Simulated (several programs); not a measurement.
**What each method gives for CsBr (NiAs type)**

CsBr in the NiAs structure, relaxed with r2SCAN in the unnamed code, was computed with several methods. The symmetry is P6_3/mmc (No. 194, hexagonal); a = 5.036 Å, c = 8.879 Å in the conventional setting, 48.75 Å³ an atom. Around Cs lie 6 Br at 3.66 Å; around Br lie 6 Cs at 3.66 Å. No spin polarisation. The prototype was imposed, so other structures may be more stable.

```cif
data_structure
_symmetry_space_group_name_H-M 'P6_3/mmc'
_symmetry_Int_Tables_number 194
_cell_length_a 5.0357
_cell_length_b 5.0357
_cell_length_c 8.8786
_cell_angle_alpha 90.000
_cell_angle_beta 90.000
_cell_angle_gamma 120.000
_cell_volume 194.99
loop_
_atom_site_label
_atom_site_type_symbol
_atom_site_symmetry_multiplicity
_atom_site_Wyckoff_symbol
_atom_site_fract_x
_atom_site_fract_y
_atom_site_fract_z
_atom_site_occupancy
Cs1 Cs 2 a 0.00000 0.00000 0.00000 1
Br1 Br 2 c 0.33333 0.66667 0.25000 1
```

Gaps and times are for a single point on this cell; volume and bulk modulus come from each method's own relaxation or energy curve at fixed shape, which is too stiff where a cell has free coordinates or axes. Times are rough, from shared hosts (AMD EPYC 7571; Arm Neoverse V2; Intel Xeon Processor @ 2.50GHz), and each method has its own mesh and cell size. A double dagger marks a value from a curve with shape and coordinates held. A star marks a curve whose lowest point is an end point. PM6 (MOPAC), PM7 (MOPAC), GFN2-xTB (tblite) treat a cluster of cells at its zone centre, which samples few k points: where these miss a band edge, the gap comes out too large for that reason alone. Gaps from k meshes are read at a limited set of points (mesh, symmetry points, PBE's band edges), so each method's own least gap may be somewhat smaller. Force fields have no electrons; where one was fitted to this phase, its volume and modulus reflect the fit. xTB and the PM methods were fitted mostly to molecules, and can miss a solid's gap by electronvolts. Minimal bases can be far off for gaps. Times of the plane-wave rungs are withheld (a dash), since they come from other jobs, hosts and meshes; the meshes of hybrids and Hartree-Fock don't converge their gaps to the digits shown. GLLB-SC's gap includes the derivative discontinuity. G0W0 is at finite bands, cutoff and mesh. d marks a direct gap, i an indirect one (no mark: not told apart), a dash a value that wasn't computed or didn't pass its checks.

```tsv
method	kind	gap (eV)	own volume (Å³/atom)	bulk modulus (GPa)	atoms computed	processor time
PBEsol	semilocal	–	46.41	–	4	–
ffield.eim (LAMMPS)	force field	–	–	–	4	–
PM6 (MOPAC)	semi-empirical	8.44	–	–	cluster	–
PM7 (MOPAC)	semi-empirical	6.86	43.89*‡	–	cluster	–
GFN2-xTB (tblite)	tight binding	6.80	–	–	cluster	–
light PBE (260 eV, its own mesh)	light plane-wave	4.33 d	50.37‡	10‡	4	5.1 s
LDA	semilocal	3.93 d	43.18	–	4	–
PBE	semilocal	4.32 d	50.49	10‡	4	–
PBE/SZV (CP2K)	small basis	3.11 d	54.23*‡	–	4	–
r2SCAN	semilocal	4.89 d	48.75	12‡	4	–
PBE/DZVP (CP2K)	small basis	4.42 d	50.83‡	11‡	4	–
PBE+SOC	semilocal	4.16 d	–	–	4	–
GLLB-SC (GPAW)	model potential	8.42	–	–	4	–
G0W0@PBE (80 eV screening cutoff)	many-body	6.50	–	–	4	–
PBE0	hybrid	6.16 d	–	–	4	–
HSE06	hybrid	5.44 d	–	–	4	–
DDH-PBE0	hybrid	7.22 d	–	–	4	–
```

Against HSE06 (5.44 eV) the nearest gap at the points sampled is that of r2SCAN (-0.55 eV) and the farthest that of PM6 (MOPAC) (+3.00 eV). HSE06 is only a yardstick of convenience: for gaps this wide it usually falls short of measured ones, so a larger value can be the better one.

Volumes against r2SCAN's: PBEsol -4.8 %, LDA -11.4 %, PBE +3.6 %.

Runs without a result: GFN1-xTB (tblite) (single point), PBE/single zeta (GPAW) (single point).

Only the rows marked +SOC include spin-orbit coupling.
